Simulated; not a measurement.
Method: DFT PBE, scalar-relativistic, plane waves, PAW. All cells share a 420 eV cutoff and Γ-centred k meshes spaced at most about 0.3 Å⁻¹ (about 0.25 or finer for metals, 2π included). No spin polarisation.

Temperature and zero-point effects are left out.

Two relaxed structures of Si₄F:

1.

```
Si F
1.0
     6.94849    0.00000    0.00000
     0.00000    4.36010    0.00000
    -1.34091    0.00000    7.93403
Si F
8 2
Direct
  0.18868 0.00000 0.41520
  0.92238 0.50000 0.99462
  0.94501 0.00000 0.61110
  0.00130 0.50000 0.29339
  0.02719 0.50000 0.73442
  0.83920 0.00000 0.32586
  0.25755 0.50000 0.55387
  0.77879 0.00000 0.02089
  0.49485 0.50000 0.60094
  0.54506 0.00000 0.94972
```

2.

```
Si F
1.0
     4.89443    0.00000    0.00000
    -2.44722    4.23870    0.00000
     0.00000    0.00000    5.83380
Si F
4 1
Direct
  0.50000 0.00000 0.04215
  0.00000 0.50000 0.04215
  0.50000 0.50000 0.04215
  0.00000 0.00000 0.88730
  0.00000 0.00000 0.60823
```

**Question.** Which is lower in energy, and by how much?

**Answer.** Cell 1 is lower, by 242 meV/atom. Cell 1 has space group Pm (No. 6), 24.0 Å³/atom and no gap on its mesh; cell 2 has space group P6mm (No. 183), 24.2 Å³/atom and no gap. Counting Si atoms around F (those within 1.25 times the shortest such distance or 1.15 times the sum of covalent radii), cell 1 and cell 2 both have F 1. Cell 1 and cell 2 both hold Si–Si nets. Origin: cell 1, invented, then shaken at random and relaxed again; cell 2, invented.

Weakly bound directions are ill-defined at this level, which has no dispersion term (Pm, P6mm), and this can change margins and order among such cells. Cells relaxed within their symmetry can be saddle points.
